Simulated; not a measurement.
Na$_{2}$PtI$_{6}$: settings compared

The input file (plane waves):

```yaml
crystal:
  lattice:
    - [-4.339941, 4.339941, 4.462118]
    - [4.339941, -4.339941, 4.462118]
    - [4.339941, 4.339941, -4.462118]
  atoms:
    - { symbol: Pt, position: [0.0, 0.0, 0.0] }
    - { symbol: Na, position: [0.75, 0.25, 0.5] }
    - { symbol: Na, position: [0.25, 0.75, 0.5] }
    - { symbol: I, position: [0.79379, 0.79379, 0.58758] }
    - { symbol: I, position: [0.79379, 0.20621, 0.0] }
    - { symbol: I, position: [0.20621, 0.20621, 0.41242] }
    - { symbol: I, position: [0.20621, 0.79379, 0.0] }
    - { symbol: I, position: [0.65006, 0.65006, 0.0] }
    - { symbol: I, position: [0.34994, 0.34994, 0.0] }
  symmetry: { tolerance: 0.0003 }
kpoints:
  mp_grid: { grid: [3, 3, 3], shift: [0, 0, 0] }
magnetization:
  spin_polarized: false
scf:
  occupations: { method: cold, width: 0.1851 }
hamiltonian:
  pseudopotentials: { kind: paw }
  xc: pbe
total_charge: -1
basis:
  ecutwfc: 420
output:
  forces: true
  stress: true
  eigenvalues: true
  write_density: true
  write_potential: true
  elf: true
  volumetric_format: npy
```

Launch command:

```bash
dft run input.yaml --threads 1 --pin off --max-ram 2560MiB --backend cpu --events-out ev --progress --plain --runs-dir out
```

Origin of the cell: a known structure type with other elements, at an estimated volume, so it need not be a known compound.

Output of this run (shortened):

```
SCF iter   1: F=—  HF=-60571.736693 eV  Δρ=2.36e-2  dr2=3.55e0
SCF iter   2: F=—  HF=-60571.029474 eV  S|Δr|=    0.00e0  Δρ=1.20e-2  dr2=4.37e-1  defer=33
SCF iter   3: F=—  HF=-60570.864422 eV  S|Δr|=    0.00e0  Δρ=3.82e-3  dr2=3.76e-2  defer=33
SCF iter   4: F=—  HF=-60570.855647 eV  S|Δr|=    0.00e0  Δρ=1.42e-3  dr2=8.15e-3  defer=33
SCF iter   5: F=—  HF=-60570.856029 eV  S|Δr|=    0.00e0  Δρ=7.46e-4  dr2=2.55e-3  defer=29
SCF iter   6: F=—  HF=-60570.855861 eV  S|Δr|=    0.00e0  Δρ=3.39e-4  dr2=4.87e-4  defer=29
SCF iter   7: F=—  HF=-60570.855796 eV  S|Δr|=    0.00e0  Δρ=1.12e-4  dr2=5.17e-5  defer=29
SCF iter   8: F=—  HF=-60570.855721 eV  S|Δr|=    0.00e0  Δρ=3.23e-5  dr2=5.17e-6  defer=29
SCF iter   9: F=—  HF=-60570.855721 eV  S|Δr|=    0.00e0  Δρ=1.05e-5  dr2=3.28e-7  defer=29
SCF iter  10: F=-60570.855721 eV  HF=-60570.855721 eV  S|Δr|=    0.00e0  Δρ=2.70e-6  dr2=2.12e-8
SCF 1 converged in 10 iterations: F = -60570.855721 eV  dr2 = 2.12e-8
SCF converged after 10 iterations
Stability not checked: this state was not tested for a lower state beside it, because cold or Methfessel-Paxton smearing, or corrected tetrahedra, fill the levels in a way that the test cannot read (fill_not_monotonic; […]
Free energy (F): -60570.855721 eV
Harris-Foulkes:  -60570.855721 eV  (|F-HF|=2.39e-8)
Internal energy: -60570.828778 eV  (E = F + TS)
E sigma→0 (E₀):  -60570.846740 eV
Entropy (-TS):   -0.026943 eV (-2.994 meV/atom)
Fermi energy:    7.255479 eV
--- Per-component energies (eV) ---
  E_band       = -3179.648408
  E_kinetic    = 2030.295878
  E_local      = -19583.375680  (includes V_loc(G=0)·N_el)
  E_nonlocal   = -113.683152
  E_hartree    = 9270.944663
  E_xc         = -1118.678145
  E_vxc        = -1188.380420  (∫ρ·V_xc dr)
  E_paw        = -38877.751148  (= ΣΔE_a)
  E_vpaw       = -2866.386031  (= ΣTr[D̂ρ^β])
  E_aug_tail   = 0.000085  (compensation charges beyond the density's cutoff)
  E_ewald      = -12178.581279
  E_smearing   = -0.026943  (= −TS)
  E_deformation_potential = -10.825626  (in the stress; not in F)
  Σ components = -60570.855721   (vs F -60570.855721, Δ=0.00e0)
--- Forces (eV/Å), atoms counted from 1 ---
  atom   1  Pt     0.000000    -0.000000    -0.000000
[… 3 lines left out …]
  atom   5  I      1.267103    -1.267103    -0.000000
  atom   6  I      1.267103     1.267103    -0.000000
  atom   7  I     -1.267103     1.267103     0.000000
  atom   8  I     -0.000000    -0.000000     3.369741
  atom   9  I      0.000000    -0.000000    -3.369741
  max |Σ_I F_I| component: 1.33e-15 eV/Å
--- Stress (GPa, compression-positive) ---
        3.947919      -0.000000       0.000000
       -0.000000       3.947919      -0.000000
        0.000000      -0.000000       4.001678
  P = ⅓ Tr σ = 3.9658 GPa (39.658 kbar)
```

The same input was run again with these changes:

1. `scf.mixing.algorithm` default → anderson; `scf.mixing.beta` default → 0.05; `crystal.symmetry` { tolerance: 0.0003 } → { detect: false }
2. `scf.eigensolver.kind` default → davidson; `basis.precision` default → f64
3. `kpoints.mp_grid.kspacing` default → 0.3; `scf.max_iter` default → 60

| run | end | SCF iterations | P (GPa) | max force component (eV/Å) | moment (μB) | ΔE(σ→0) (meV/atom) |
| --- | --- | --- | --- | --- | --- | --- |
| base | converged | 10 | – | 3.370 | – | 0 |
| 1 | converged | 20 | – | 3.370 | – | 0.00 |
| 2 | converged | 10 | – | 3.370 | – | 0.00 |
| 3 | input refused | 0 | – | – | – | – |

Energies are compared only where functional, datasets, charge and starting cell are the same.

Caveats of the base run: charged cell with a uniform background, whose pressure depends on convention; no moments, though an odd count or open d shells may carry them; no spin-orbit coupling, though heavy elements are present; the k mesh is coarse if the cell is a metal; wide smearing.

The base run took 16 s on 1 thread of Arm Neoverse V2, with other jobs on the host, peak memory 0.61 GiB, from the program's own first density.
